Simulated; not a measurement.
Computed with DFT PBE, scalar-relativistic, plane waves, PAW. All cells share a 420 eV cutoff and Γ-centred k meshes spaced at most about 0.3 Å⁻¹ (2π included). No spin polarisation.

Energies over the elements count from the elements' standard structures at the same level, with no fitted energy shifts.

Temperature and zero-point effects are left out. Only the structures computed here compete, so a lower one can exist. Kohn–Sham gaps at this level usually fall short of measured ones. The reference form of As is held partly by dispersion forces, which this level lacks.

A search for Al3BAs4 gave 4 distinct relaxed structures. Coordination counts As atoms around Al and B (those within 1.25 times the shortest such distance or 1.15 times the sum of covalent radii; a plus sign parts nearer from farther groups). Cells relaxed within their symmetry can be saddle points.

**Question.** Which structure of Al3BAs4 came out lowest?

**Answer.** The one with Al and B ordered on zinc blende sites, space group P-43m (No. 215), reached from: Al and B ordered on zinc blende sites. It has a = 5.509 Å, 20.9 Å³/atom, a gap of 0.54 eV on the mesh. Al is surrounded by 4 As at 2.46 Å; B has 4 As at 2.17 Å; around As lie 1 B at 2.17 Å and 3 Al at 2.46 Å. Its energy over the elements is −0.239 eV/atom. It lies below the elements, which doesn't yet make it stable against other compounds or structures. An observed structure of this formula, if there is one, may be missing.

```
Al B As
1.0
     5.50939    0.00000    0.00000
     0.00000    5.50939    0.00000
     0.00000    0.00000    5.50939
Al B As
3 1 4
Direct
  0.50000 0.00000 0.50000
  0.50000 0.50000 0.00000
  0.00000 0.50000 0.50000
  0.00000 0.00000 0.00000
  0.22774 0.77226 0.77226
  0.22774 0.22774 0.22774
  0.77226 0.77226 0.22774
  0.77226 0.22774 0.77226
```

**Question.** How much higher is the Amm2 structure with 21.0 Å³/atom and coordination Al 4, B 4 (reached from: Al and B ordered on zinc blende sites)?

**Answer.** 23 meV/atom. Its gap on the mesh is 0.40 eV.

**Question.** How much higher is the P3m1 structure with 21.1 Å³/atom and coordination Al 4, B 1+3 (reached from: Al and B ordered on wurtzite sites)?

**Answer.** 40 meV/atom. Its gap on the mesh is 0.15 eV.

Some structure types and database cells were kept out of the candidates from the start, so a known form may be missing.
